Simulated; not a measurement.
Two free-standing sheets computed with an electronic-structure code: PbF₂ (2H monolayer, relaxed with r2SCAN, a = 3.698 Å); WSi₂As₄ (MoSi2N4-type monolayer, relaxed with r2SCAN, a = 3.604 Å). Levels count from the vacuum; they are Kohn-Sham or hybrid levels of free sheets, without interface dipoles, strain from stacking or quasiparticle shifts. Simulated, non-magnetic, generated structures, which need not be known phases.

```tsv
level	PbF2 valence top (eV)	PbF2 conduction bottom (eV)	WSi2As4 valence top (eV)	WSi2As4 conduction bottom (eV)
PBE	-7.87	-4.33	-4.66	-4.18
r2SCAN	-8.19	-4.31	-4.83	-4.28
HSE06	-8.80	-4.17	-4.92	-4.19
```

Work out the band offsets of the pair with HSE06.
Valence offset: -4.92 − (-8.80) = 3.88 eV, with WSi₂As₄ on top. Conduction offset: |-4.17 − (-4.19)| = 0.02 eV, with WSi₂As₄ lower.

Which type of alignment is that, and where do carriers collect?
Type I: both edges of WSi₂As₄ lie inside the gap of PbF₂, so electrons and holes collect in WSi₂As₄. One offset is under 0.1 eV, so the type isn't safe. The levels disagree: PBE type II, r2SCAN type II, HSE06 type I.

What is the lattice mismatch?
(3.604 − 3.698)/3.698 = -2.5 %, so a stack forms a moiré pattern or strains both layers.

Do the edges of WSi₂As₄ straddle the water redox levels at pH 0, −4.44 and −5.67 eV?
The conduction bottom, -4.19 eV, lies 0.25 eV above H⁺/H₂, and the valence top, -4.92 eV, 0.75 eV above O₂/H₂O: no.

Spin-orbit coupling is left out; in compounds of Pb, Bi, Tl or Hg it can lower a gap by up to about 1 eV, split its edges or invert the bands.

The meshes of the hybrids are coarse, so their gaps aren't converged to the digits shown.

For some runs the program warns that the potential is rough where the density is thin, which bears on empty states near the vacuum.

Time and hardware: 10 timed runs behind this (inputs of 3 to 7 atoms) took 8.5 s to 14 min of wall time each (median 27 s), on 2 to 4 threads of AMD EPYC 7R13 (Zen 3) or Arm Neoverse V1, plus one NVIDIA H100 GPU for 3 of the runs. For example: PBE band structure (2 runs), 8.5 to 26 s each on 2 to 4 threads; HSE06 single point (2 runs), 25 s to 14 min each on 2 to 4 threads, plus one NVIDIA H100 GPU for one of the runs. The times give a sense of scale, and aren't a controlled comparison. The hosts were shared, so the times are rough. The program was a development build.
